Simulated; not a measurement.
The elements of this relaxed trial crystal are hidden behind letters.

```
lattice vectors (Å)
   2.9864    0.0000    0.0000
   0.0000    1.7899    4.9950
   0.0000   -1.7899    4.9950
fractional positions
X 0.0000 0.9023 0.9023
Z 0.5000 0.4783 0.4783
Z 0.5000 0.8812 0.3628
Z 0.5000 0.3628 0.8812
Q 0.5000 0.7373 0.7373
```

Level of theory: DFT PBE, scalar-relativistic, plane waves, PAW. Plane waves to 420 eV, a 10×10×10 mesh through Γ for the 5-atom cell and 0.10 eV Gaussian smearing; no spin polarisation.

| Item | Value |
| --- | --- |
| Space group | Amm2 (No. 38) |
| Conventional cell | a = 2.986 Å, b = 3.580 Å, c = 9.990 Å |
| Volume per atom | 10.68 Å³ |
| Density | 6.99 g/cm³ |
| Energy over the elements | −0.23 eV/atom |
| Gap on the 10×10×10 mesh of the 5-atom cell | 0 eV (a metal) |

Energies are uncorrected and count from the elements' standard states at the same level.

Problem. X is a d-block element of period 6, Z is a p-block element of period 2 and Q is a p-block element of period 2. Which elements are they?

Solution. X = Hf, Z = B, Q = N, so the formula is HfB3N. Density times volume gives a mean mass of 6.99 × 10.68/1.6605 = 45.0 u per atom, and this set has 45.0 u. Hf has 2 N at 2.22 Å, 4 B at 2.45 Å, 4 B at 2.79 Å and 2 Hf at 2.99 Å; around B on a site of symmetry mm2 lie 2 B at 1.71 Å and 4 Hf at 2.45 Å; around N lie 2 B at 1.48 Å and 2 Hf at 2.22 Å; 1 more site not described. Other sets within the hints have nearly the same mass, so mass alone doesn't settle it; this one was computed.

Spin–orbit coupling, which can matter for Hf, is left out. A structure relaxed within its symmetry needn't be a true minimum. Another cell of the same search, in C2/m, lies 113 meV/atom lower, so this cell isn't the stable form at this level.

Timing: 3 of the runs behind this (PBE cell relaxation; inputs of 5 to 10 atoms) took 2.4 to 6.4 min of wall time each, on one thread of Arm Neoverse V2. Launch command: `dft run input.yaml --threads 1 --pin off --max-ram 2560MiB --backend cpu --events-out ev --progress --plain --runs-dir out`. The hosts were shared, and the program was a development build.
